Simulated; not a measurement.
# ScPb: reading a single point

```yaml
crystal:
  lattice:
    - [3.52684, 0.01379, 0.01973]
    - [0.01379, 3.82964, 0.04345]
    - [0.01973, 0.04345, 3.62599]
  atoms:
    - { symbol: Pb, position: [0.07254, 0.89838, 0.04189] }
    - { symbol: Sc, position: [0.50249, 0.43265, 0.51128] }
```

The numbers come from plane-wave PAW DFT: PBE, no spin polarisation, 420 eV, 5×5×5 (shifted by 0.5, 0, 0 steps) k points, gaussian occupations (width 0.0649 eV). Nothing was relaxed.

Is there a gap?

It is a metal, with about 2.7 states/eV a cell as the mean within 0.25 eV of the Fermi level, mostly Sc d (69 %) and Pb p (21 %).

Which element gives electrons and which takes them?

Bader charges in e: Sc +1.21, Pb -1.21. In the mean Sc gives up most and Pb takes most.

Which atom feels the largest force, and which way?

The largest is on Sc2 (and as large on other atoms): 0.91 eV/Å, components (0.60, -0.56, 0.39). It makes 168° with the line to a nearest neighbour, Pb1 at 2.87 Å, pointing away from it.

Is it stable against the elements?

-0.20 eV an atom against the elements' usual phases (free molecules for gases, crystals otherwise, with no correction for O₂ or N₂), so it is bound against them; other compounds may still compete. Relaxing would lower it.

Is the cell too large or too small?

The pressure is 3.2 GPa (compression positive), so with the atoms held at these fractions the cell would first expand; the forces are large, so a full relaxation may end otherwise. The principal stresses -0.2, 3.8, 5.9 GPa differ, so its shape would change too.

Origin: a known structure type with other elements, at an estimated volume, so it need not be a known compound. Caveats: many states at the Fermi level without spin polarisation, so a magnetic state may lie lower; the k mesh is coarse if the cell is a metal.

Time and hardware: the run behind this (2 atoms in its input) took 14 s of wall time on one thread (processor not recorded). The program was a development build.
